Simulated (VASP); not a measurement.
**SnS$_{2}$ (1T (CdI2) bulk): a PBEsol single-point calculation in VASP**

INCAR

```
EDIFF = 1E-7
LREAL = .FALSE.
LWAVE = .FALSE.
NELM = 120
SIGMA = 0.01
LASPH = .TRUE.
ENCUT = 520
NSW = 0
IBRION = -1
NBANDS = 20
ISIF = 2
GGA = PS
ISMEAR = 0
PREC = Accurate
LCHARG = .FALSE.
```

KPOINTS

```
KPOINTS created by Atomic Simulation Environment
0
Gamma
12 12 4
0 0 0
```

KPOINTS_OPT

```
special points
9
Reciprocal
0.0000000000 0.0000000000 0.0000000000 1
0.5000000000 0.0000000000 0.0000000000 1
0.3333333333 0.3333333333 0.0000000000 1
0.0000000000 0.0000000000 0.5000000000 1
0.5000000000 0.0000000000 0.5000000000 1
0.3333333333 0.3333333333 0.5000000000 1
0.0833333333 0.0833333333 0.0000000000 1
0.5000000000 0.0000000000 0.3000000000 1
0.0000000000 -0.5000000000 0.2500000000 1
```

POSCAR

```
Sn S
 1.0000000000000000
     3.6607548093737390   -0.0000000000288034    0.0000000000000000
    -1.8303774046619250    3.1703066619581199    0.0000000000000000
     0.0000000000000000    0.0000000000000000    5.9617808852030487
 Sn  S
   1   2
Cartesian
  0.0000000000000000 -0.0000000000000000 -0.0000000000000000
  0.0000000000166299  2.1135377746291453  1.4641569522112923
  1.8303774046951846  1.0567688873001710  4.4976239329917567
```

VASP ran with the recommended PBE PAW datasets (26 valence electrons in the cell).

Command

```
mpirun -np 1 vasp_std
```

From OUTCAR

```
k-points           NKPTS =     69   k-points in BZ     NKDIM =     69   number of bands    NBANDS=     20

   NELECT =      26.0000    total number of electrons

   dimension x,y,z NGX =    28 NGY =   28 NGZ =   48
   dimension x,y,z NGXF=    56 NGYF=   56 NGZF=   96

  energy-cutoff  :      520.00
  volume of cell :       69.19
      direct lattice vectors                 reciprocal lattice vectors
     3.660754809 -0.000000000  0.000000000     0.273167708  0.157713450  0.000000000
    -1.830377405  3.170306662  0.000000000     0.000000000  0.315426899  0.000000000
     0.000000000  0.000000000  5.961780885     0.000000000  0.000000000  0.167735115

 k-points in reciprocal lattice and weights: KPOINTS created by Atomic Simulation Env
   0.00000000  0.00000000  0.00000000       0.002
   0.08333333  0.00000000  0.00000000       0.010
   0.16666667  0.00000000  0.00000000       0.010
   0.25000000 -0.00000000  0.00000000       0.010
   0.33333333  0.00000000  0.00000000       0.010
   0.41666667  0.00000000  0.00000000       0.010
   0.50000000 -0.00000000  0.00000000       0.005
   0.08333333  0.08333333  0.00000000       0.010
   ...

 E-fermi :   4.4392

 k-point     1 :       0.0000    0.0000    0.0000
  band No.  band energies     occupation
      1     -16.4350      2.00000
      2     -16.4350      2.00000
      3     -16.3938      2.00000
      4     -16.3651      2.00000
      5     -16.3651      2.00000
      6      -9.3720      2.00000
      7      -7.3174      2.00000
      8      -1.1875      2.00000
      9       3.7396      2.00000
     10       3.7396      2.00000
     11       4.0421      2.00000
     12       4.0421      2.00000
     13       4.3609      2.00000
     14       6.2323      0.00000
     15       7.9008      0.00000
     16       9.7191      0.00000
     17       9.7191      0.00000
     18      13.1892      0.00000
     19      13.8428      0.00000
     20      13.8428      0.00000

 k-point     2 :       0.0833    0.0000    0.0000
  band No.  band energies     occupation
      1     -16.4394      2.00000
      2     -16.4308      2.00000
      3     -16.3906      2.00000
      4     -16.3680      2.00000
      5     -16.3648      2.00000
      6      -9.2940      2.00000
      7      -7.2624      2.00000
      8      -1.1686      2.00000
      9       3.0229      2.00000
     10       3.4482      2.00000
     11       3.7537      2.00000
     12       4.1845      2.00000
     13       4.3627      2.00000
     14       6.7015      0.00000
     15       8.3167      0.00000
     16       9.5074      0.00000
     17       9.8750      0.00000
     18      13.1548      0.00000
     19      13.4445      0.00000
     20      13.9383      0.00000

 k-point     3 :       0.1667    0.0000    0.0000
  band No.  band energies     occupation
      1     -16.4529      2.00000
      2     -16.4207      2.00000
      3     -16.3832      2.00000
      4     -16.3729      2.00000
      5     -16.3626      2.00000
      6      -9.0636      2.00000
      7      -7.1115      2.00000
      8      -1.1560      2.00000
      9       1.8786      2.00000
     10       2.9823      2.00000
     11       3.0057      2.00000
     12       4.2669      2.00000
     13       4.3225      2.00000
     14       7.1987      0.00000
     15       8.7321      0.00000
     16       9.7907      0.00000
     17      10.2290      0.00000
     18      12.2034      0.00000
     19      13.3135      0.00000
     20      14.1402      0.00000

 k-point     4 :       0.2500   -0.0000    0.0000
  band No.  band energies     occupation
      1     -16.4730      2.00000
      2     -16.4106      2.00000
      3     -16.3875      2.00000
      4     -16.3635      2.00000
      5     -16.3559      2.00000
      6      -8.6945      2.00000
      7      -6.9106      2.00000
      8      -1.3138      2.00000
      9       0.9476      2.00000
     10       2.2399      2.00000
     11       2.5267      2.00000
     12       4.1983      2.00000
     13       4.2449      2.00000
     14       6.9147      0.00000
     15       8.9742      0.00000
     16      10.5150      0.00000
     17      10.6131      0.00000
     18      11.5318      0.00000
     19      13.0503      0.00000
     20      14.4426      0.00000

 k-point     5 :       0.3333    0.0000    0.0000
  band No.  band energies     occupation
      1     -16.4941      2.00000
      2     -16.4054      2.00000
      3     -16.3954      2.00000
      4     -16.3495      2.00000
      5     -16.3441      2.00000
      6      -8.2206      2.00000
      7      -6.7447      2.00000
      8      -1.7884      2.00000
      9       0.4403      2.00000
     10       1.7437      2.00000
     11       2.1576      2.00000
     12       3.9452      2.00000
     13       4.1791      2.00000
     14       6.4244      0.00000
     15       8.9933      0.00000
     16      10.5881      0.00000
     17      10.6716      0.00000
     18      11.5630      0.00000
     19      13.5914      0.00000
     20      14.5471      0.00000

 k-point     6 :       0.4167    0.0000    0.0000
  band No.  band energies     occupation
      1     -16.5098      2.00000
      2     -16.4040      2.00000
      3     -16.4011      2.00000
      4     -16.3390      2.00000
      5     -16.3329      2.00000
      6      -7.7242      2.00000
      7      -6.7210      2.00000
      8      -2.2978      2.00000
      9       0.1286      2.00000
     10       1.6653      2.00000
     11       1.9200      2.00000
     12       3.6094      2.00000
     13       4.1203      2.00000
     14       6.1065      0.00000
     15       8.8474      0.00000
     16      10.3997      0.00000
     17      10.5496      0.00000
     18      11.8330      0.00000
     19      14.2690      0.00000
     20      14.9609      0.00000

 k-point     7 :       0.5000   -0.0000    0.0000
  band No.  band energies     occupation
      1     -16.5156      2.00000
      2     -16.4038      2.00000
      3     -16.4031      2.00000
      4     -16.3352      2.00000
      5     -16.3284      2.00000
      6      -7.4473      2.00000
      7      -6.7965      2.00000
      8      -2.5015      2.00000
      9      -0.0054      2.00000
     10       1.7270      2.00000
     11       1.8383      2.00000
     12       3.4297      2.00000
     13       4.0976      2.00000
     14       6.0050      0.00000
     15       8.7753      0.00000
     16      10.2985      0.00000
     17      10.5231      0.00000
     18      11.9201      0.00000
     19      14.5624      0.00000
     20      15.1810      0.00000

 k-point     8 :       0.0833    0.0833    0.0000
  band No.  band energies     occupation
      1     -16.4473      2.00000
      2     -16.4251      2.00000
      3     -16.3844      2.00000
      4     -16.3726      2.00000
      5     -16.3633      2.00000
      6      -9.1397      2.00000
      7      -7.1592      2.00000
      8      -1.1516      2.00000
      9       2.3334      2.00000
     10       2.6367      2.00000
     11       3.8044      2.00000
     12       3.9337      2.00000
     13       4.3730      2.00000
     14       7.1611      0.00000
     15       8.8841      0.00000
     16       9.3176      0.00000
     17      10.1969      0.00000
     18      12.5034      0.00000
     19      13.2307      0.00000
     20      14.1932      0.00000

 k-point     9 :       0.1667    0.0833    0.0000
  band No.  band energies     occupation
      1     -16.4623      2.00000
      2     -16.4174      2.00000
      3     -16.3816      2.00000
      4     -16.3728      2.00000
      5     -16.3571      2.00000
      6      -8.8391      2.00000
      7      -6.9818      2.00000
      8      -1.2171      2.00000
      9       1.3864      2.00000
     10       1.9786      2.00000
     11       3.1986      2.00000
     12       3.8927      2.00000
     13       4.3401      2.00000
     14       7.2267      0.00000
     15       9.1986      0.00000
     16       9.8971      0.00000
     17      10.5860      0.00000
     18      11.8089      0.00000
     19      12.6858      0.00000
     20      14.4736      0.00000

 k-point    10 :       0.2500    0.0833    0.0000
  band No.  band energies     occupation
      1     -16.4815      2.00000
      2     -16.4113      2.00000
      3     -16.3892      2.00000
      4     -16.3619      2.00000
      5     -16.3454      2.00000
      6      -8.4145      2.00000
      7      -6.7934      2.00000
      8      -1.5537      2.00000
      9       0.6934      2.00000
     10       1.5818      2.00000
     11       2.5283      2.00000
     12       3.7843      2.00000
     13       4.2085      2.00000
     14       6.8247      0.00000
     15       9.3786      0.00000
     16      10.3913      0.00000
     17      10.9209      0.00000
     18      11.3829      0.00000
     19      12.7669      0.00000
     20      14.6142      0.00000

 ...

  Total       -0.0841951     -0.0841951      0.2352903     -0.0000000      0.0000000     -0.0000000
  in kB       -1.9496167     -1.9496167      5.4483707     -0.0000000      0.0000000     -0.0000000
  external PRESSURE =       0.5163791 kB  Pullay stress =       0.0000000 kB

 POSITION                                       TOTAL-FORCE (eV/Angst)
 -----------------------------------------------------------------------------------
      0.00000      0.00000      0.00000         0.000000      0.000000      0.000000
      0.00000      2.11354      1.46416        -0.000000     -0.000000      0.061051
      1.83038      1.05677      4.49762         0.000000      0.000000     -0.061051
 -----------------------------------------------------------------------------------
    total drift:                               -0.000000      0.000000     -0.000000

  FREE ENERGIE OF THE ION-ELECTRON SYSTEM (eV)
  ---------------------------------------------------
  free  energy   TOTEN  =       -14.2706699622 eV

  energy  without entropy=      -14.2706699622  energy(sigma->0) =      -14.27066996
```

| Item | Value |
| --- | --- |
| gap between bands v and c | 1.38 eV |
| least direct gap | 1.83 eV |
| pressure | 0.1 GPa |
| largest force | 0.06 eV/Å |

Band v is the last that the valence electrons fill when counted band by band, and c is the next.

The run took about 82 s on one core of a shared host (Intel Xeon Platinum 8488C) and held 0.27 GiB at most.
